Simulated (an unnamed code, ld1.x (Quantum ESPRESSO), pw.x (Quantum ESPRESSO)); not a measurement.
## From atom to crystal: TM potential for boron (B)

- Element: B
- Generator: ld1.x (Quantum ESPRESSO) 7.5
- Type: norm-conserving Troullier–Martins (Kleinman–Bylander form)
- Functional: LDA (PW92)
- Relativity: scalar-relativistic
- Frozen core: [He]
- Valence charge: 3
- Reference configuration: 2s2 2p0.5 (charge +0.5)
- Partial waves: 2p (bound): rc 1.70 bohr; 3d channel at 0.25 Ry: rc 1.75 bohr; 2s (bound): rc 1.55 bohr
- Local potential: the s channel
- Core correction: none

Crystal test: sc B in pw.x 7.5, no spin, 17³ k-points, Fermi–Dirac smearing 0.01 Ry, cutoffs 60/240 Ry. The reference is all-electron LAPW (unnamed code) with the same functional, mesh and smearing; V0 and B0 come from Birch–Murnaghan fits to the pressures at five volumes. Errors are pseudo minus all-electron; Δ is the rms difference of the E(V) curves that follow from these fits, minima aligned, over ±6 % about the mean V0. Mesh and smearing are coarse, so the numbers serve the comparison and aren't converged zero-temperature values; the lattice is a test structure that the element need not adopt.

```csv
V (Å³/atom),P all-electron (GPa),P pseudo (GPa)
6.193,12.68,7.99
6.356,5.37,1.10
6.519,-1.14,-5.04
6.682,-6.94,-10.51
6.845,-12.11,-15.39
```

All-electron: a0 = 1.865 Å (V0 = 6.49 Å³/atom), B0 = 249.7 GPa.

Pseudopotential: mean pressure error (GPa): -3.95; a0 (Å): 1.855; a0 error (%): -0.54; B0 error (%): -0.0; Δ (meV/atom): 5.8. This is a poor potential for the solid.

**Question.** At the middle volume, how do free energy and pressure move when the wave cutoff is lowered (ecutrho kept at four times it)?

**Answer.**

```json
{"cutoff (Ry)": "27", "shift of F (meV/atom)": "+121.5", "shift of P (GPa)": "-8.72"}
{"cutoff (Ry)": "36", "shift of F (meV/atom)": "+29.1", "shift of P (GPa)": "-1.94"}
{"cutoff (Ry)": "48", "shift of F (meV/atom)": "+6.3", "shift of P (GPa)": "-0.35"}
```

Input at the middle volume:

```
&control
  calculation='scf', prefix='x', pseudo_dir='./', outdir='./tmp', tstress=.true., disk_io='low'
/
&system
  ibrav=0, nat=1, ntyp=1, ecutwfc=60, ecutrho=240, nbnd=8,
  occupations='smearing', smearing='fd', degauss=0.01
/
&electrons
  conv_thr=1e-09, mixing_beta=0.4, electron_maxstep=70
/
ATOMIC_SPECIES
B 1.0 B.UPF
CELL_PARAMETERS angstrom
  1.86807221 0.00000000 0.00000000
  0.00000000 1.86807221 0.00000000
  0.00000000 0.00000000 1.86807221
ATOMIC_POSITIONS crystal
B 0.0000 0.0000 0.0000
K_POINTS automatic
17 17 17 0 0 0
```

```bash
pw.x < B.scf.in > B.scf.out
```

Lines of the output:

```
Message from routine setup:
     using ibrav=0 with symmetry is DISCOURAGED, use correct ibrav instead
     lattice parameter (alat)  =       3.5301  a.u.
     unit-cell volume          =      43.9924 (a.u.)^3
     number of electrons       =         3.00
     number of Kohn-Sham states=            8
     kinetic-energy cutoff     =      60.0000  Ry
     charge density cutoff     =     240.0000  Ry
     scf convergence threshold =      1.0E-09
     Exchange-correlation= PW
     number of k points=   165  Fermi-Dirac smearing, width (Ry)=  0.0100
     iteration #  1     ecut=    60.00 Ry     beta= 0.40
     total energy              =      -5.63383440 Ry
     estimated scf accuracy    <       0.00052403 Ry
     iteration #  2     ecut=    60.00 Ry     beta= 0.40
     total energy              =      -5.63399829 Ry
     estimated scf accuracy    <       0.00018633 Ry
     iteration #  3     ecut=    60.00 Ry     beta= 0.40
     total energy              =      -5.63400215 Ry
     estimated scf accuracy    <       0.00000042 Ry
     iteration #  4     ecut=    60.00 Ry     beta= 0.40
     the Fermi energy is    10.4733 ev
!    total energy              =      -5.63400219 Ry
     estimated scf accuracy    <          6.5E-10 Ry
     smearing contrib. (-TS)   =      -0.00136593 Ry
     The total energy is F=E-TS. E is the sum of the following terms:
     one-electron contribution =       3.68344940 Ry
     hartree contribution      =       0.07516867 Ry
     xc contribution           =      -2.15764825 Ry
     ewald contribution        =      -7.23360608 Ry
     convergence has been achieved in   4 iterations
          total   stress  (Ry/bohr**3)                   (kbar)     P=      -50.44
```

The run at the middle volume (165 k-points, 4 iterations) took about 3.4 s on one core of a shared host (Neoverse-V1, 32 threads, 247 GiB, load 21).
